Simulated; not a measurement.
A single-point run of the program (plane waves, PAW) on an ordered 8-atom cell of InGa₃N₄ on the zincblende lattice (R3m), with the lines that name the functional removed. The geometry is the r2SCAN minimum.

```yaml
crystal:
  lattice:
    - [1.63167, 0.94205, 10.74596]
    - [-1.63167, 0.94205, 10.74596]
    - [0.00000, -1.88409, 10.74596]
  atoms:
    - { symbol: Ga, position: [0.99668, 0.99668, 0.99668] }
    - { symbol: Ga, position: [0.25030, 0.25030, 0.25030] }
    - { symbol: Ga, position: [0.50384, 0.50384, 0.50384] }
    - { symbol: In, position: [0.75047, 0.75047, 0.75047] }
    - { symbol: N, position: [0.31057, 0.31057, 0.31057] }
    - { symbol: N, position: [0.56415, 0.56415, 0.56415] }
    - { symbol: N, position: [0.81782, 0.81782, 0.81782] }
    - { symbol: N, position: [0.05616, 0.05616, 0.05616] }
```

```
scf.n_extra_bands = 12 over 72 filled bands (N_el = 72.0): the run solves 84 bands
Crystal: 8 atoms, lattice volume = 99.106 Å³
Basis set: ecut = 420 eV, 1973 PW (Γ), FFT grids on a1−a3, a2−a3, a3
Symmetry: 6 space group operations + 6 with time reversal
Magnetic group: BNS 160.66 (UNI 1296)
k-points: 116 of 1000 (time reversal used)
preconditioner: auto → Resta (q_TF=auto, 2.587 Å⁻¹)  ε∞=5.1  [insulator: Δε(μ)=1.435 eV  σ=0.020 eV  ℏωp=31.6 eV]
SCF converged after 10 iterations
Free energy (F): -18486.980428 eV
Fermi energy:    10.312774 eV
--- Per-component energies (eV) ---
  E_band       = -15.042097
  E_kinetic    = 1115.222120
  E_local      = -7218.889288
  E_nonlocal   = 1838.793626
  E_hartree    = 3233.509399
  E_xc         = -660.799696
  E_vxc        = -576.969145
  E_paw        = -10649.357216
  E_vpaw       = -1640.216501
  E_ewald      = -6145.459583
--- Forces (eV/Å), atoms counted from 1 ---
  atom   1  Ga      0.00000      0.00000    -0.04537
  atom   2  Ga      0.00000      0.00000    -0.04164
  atom   3  Ga      0.00000      0.00000    -0.06768
  atom   4  In      0.00000      0.00000      0.11772
  atom   5  N       0.00000      0.00000      0.04263
  atom   6  N       0.00000      0.00000      0.04270
  atom   7  N       0.00000      0.00000    -0.04932
  atom   8  N       0.00000      0.00000      0.00098
--- Stress (GPa, compression-positive) ---
        5.377761       0.000000       0.000000
        0.000000       5.377761       0.000000
        0.000000       0.000000       5.514963
  P = ⅓ Tr σ = 5.4235 GPa (54.235 kbar)
--- Band table (eV; the first three rows and the last of 116) ---
  k-point 0: bands = […, 9.2782, 9.2782, 9.5962, 9.5962, 9.9760, 9.9760, 9.9877, 9.9877, 10.5919, 10.5919, 13.0045, 13.0045, 13.2671, 13.2671, …]
  k-point 1: bands = […, 9.2115, 9.2120, 9.2267, 9.2521, 9.6088, 9.6122, 9.8716, 9.8804, 11.4260, 11.4363, 13.3775, 13.3948, 13.7296, 13.7493, …]
  k-point 2: bands = […, 8.3913, 8.4333, 8.9873, 8.9948, 9.3458, 9.3664, 9.5933, 9.6073, 12.3365, 12.3565, 13.8887, 13.9059, 14.5650, 14.5878, …]
  k-point 115: bands = […, 9.3467, 9.3467, 9.3588, 9.3588, 9.9531, 9.9531, 9.9666, 9.9666, 11.6119, 11.6119, 12.1385, 12.1385, 13.6153, 13.6153, …]
```

bands.tsv, columns around the gap (it counts bands from 0):
```tsv
# k_distance	band_62	band_63	band_64	band_65	band_66	band_67	band_68	band_69	band_70	band_71	band_72	band_73	band_74	band_75	band_76	band_77	band_78	band_79
# fermi_ev = 10.312774
# [0, 0, 0] at k_distance = 0.000000
# [-0.5, -0.5, -0.5] at k_distance = 0.292351
# [-0.5, -0.1717901154, -0.8282098846] at k_distance = 1.556210
# [-0.1717901154, 0.1717901154, -0.5] at k_distance = 1.754084
# [0, 0, -0.5] at k_distance = 2.415607
# [0, 0.3358950577, -0.3358950577] at k_distance = 3.069690
# [-0.3358950577, 0, -0.6641049423] at k_distance = 3.265338
# [-0.5, 0, -0.5] at k_distance = 3.897268
# levels_relative_to = fermi_ev
0.000	-1.052	-1.052	-1.035	-1.035	-0.717	-0.717	-0.337	-0.337	-0.325	-0.325	0.279	0.279	2.692	2.692	2.954	2.954	3.548	3.548
0.292	-1.399	-1.399	-0.966	-0.966	-0.954	-0.954	-0.360	-0.360	-0.346	-0.346	1.299	1.299	1.826	1.826	3.303	3.303	3.553	3.553
1.556	-3.935	-3.835	-2.833	-2.803	-2.744	-2.734	-2.481	-2.435	-2.411	-2.387	4.380	4.450	4.933	4.963	5.250	5.257	5.765	5.779
1.754	-3.935	-3.835	-2.833	-2.803	-2.744	-2.734	-2.481	-2.435	-2.411	-2.387	4.380	4.450	4.933	4.963	5.250	5.257	5.765	5.779
2.416	-2.856	-2.856	-2.469	-2.469	-2.321	-2.321	-1.966	-1.966	-1.422	-1.422	3.010	3.010	3.325	3.325	4.028	4.028	4.500	4.500
3.070	-3.923	-3.823	-2.913	-2.846	-2.700	-2.682	-2.528	-2.474	-2.358	-2.338	4.381	4.450	4.966	5.005	5.192	5.209	5.750	5.764
3.265	-3.923	-3.823	-2.913	-2.846	-2.700	-2.682	-2.528	-2.474	-2.358	-2.338	4.381	4.450	4.966	5.005	5.192	5.209	5.750	5.764
3.897	-3.212	-3.212	-2.618	-2.618	-2.224	-2.224	-1.610	-1.610	-1.321	-1.321	2.491	2.491	3.399	3.399	4.259	4.259	4.487	4.487
```
In order the rows are Γ, T, H₂, H₀, L, S₀, S₂, F.

Q: Which level of theory was used?
A. r2SCAN+SOC
B. HSE06+SOC
C. PBE+SOC
D. PBE

A: C. PBE+SOC. There is no exchange loop, so no exact exchange. The compression on the r2SCAN cell fits PBE, which tends to larger cells. Each band holds one electron and the count is doubled, so the run is non-collinear with spin-orbit coupling. The PBE+SOC gap is direct at Γ: 0.60 eV. Within one family of functionals the choice rests on the size of the gap and stress, not on a line of the log.

Run as `dft run input.yaml --threads 4 --pin off --max-ram 6451MiB --backend cpu --events-out ev --progress --plain --runs-dir out`. Wall time 110 s on 4 threads of Arm Neoverse V1 (shared host); peak host memory 2 GiB.

All values are calculated for a non-magnetic cell, which may be hypothetical.
